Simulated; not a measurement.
# ⁹¹Zr NMR of the central transition in Zr₃N₄ at a changed volume

Cell: an entry of the Crystallography Open Database (COD), relaxed with PBE at fixed cell and then changed (volume scaled by 1.04, ions relaxed).

Space group I-43d (No. 220); a = 6.8287 Å.

| site | Wyckoff | site symmetry | x | y | z |
| --- | --- | --- | --- | --- | --- |
| Zr | 12a | -4.. | 0.3750 | 0.0000 | 0.2500 |
| N | 16c | .3. | 0.0640 | 0.0640 | 0.0640 |

One atom of each set is listed; the run and its k-mesh use a cell of 14 atoms with edges of 5.91, 5.91, 5.91 Å.

The numbers come from a DFT calculation (PBE, plane waves and PAW, scalar-relativistic, 420 eV cutoff, Γ-centred 6×6×6 k-points, Fermi–Dirac smearing 0.02 eV).

⁹¹Zr has I = 5/2 and Q = -176.0 mb (Pyykkö 2018); at 21.1 T its Larmor frequency is ν₀ = 83.9 MHz. Only the quadrupole interaction is simulated: positions count from each site's isotropic chemical shift, and shift anisotropy, dipolar and J coupling are left out.

Simulated pattern of one Zr site (static powder, Gaussian broadening 40 kHz):

(offset (kHz), height): (-767.8, 1), (-714.5, 84), (-661.1, 100), (-607.8, 63), (-554.5, 51), (-501.1, 44), (-447.8, 40), (-394.5, 38), (-341.1, 36), (-287.8, 35), (-234.5, 33), (-181.2, 33), (-127.8, 33), (-74.5, 32), (-21.2, 31), (32.2, 26), (85.5, 27), (138.8, 29), (192.2, 31), (245.5, 36), (298.8, 44), (352.2, 71), (405.5, 60), (458.8, 1)

Q: Which |C_Q| and η does the pattern imply?

A: The pattern spans 1103 kHz before broadening and its centre of gravity is at -212 kHz, which fixes P_Q; the places of the horns and steps fix η. That gives P_Q = 54.4 MHz, |C_Q| = 54.4 MHz and η = 0.00. The sign of C_Q can't be read from the pattern.

An axis of threefold or higher order runs through Zr, so V_zz lies along it and η is zero.

Without spin–orbit coupling (the program notes it for Zr) the gradients can shift by some per cent, and by up to a factor of two, as the program warns.

The relaxation (3 steps) took 18 s of wall time (59 s of CPU time) and 0.75 GiB at its peak, on 4 threads of Intel Xeon Platinum 8259CL CPU @ 2.50GHz (Skylake/Cascade Lake) (x86_64; 16 cores open to the job, memory cap 8.0 GiB, no GPU), a shared host with a load of 0.6 a core.
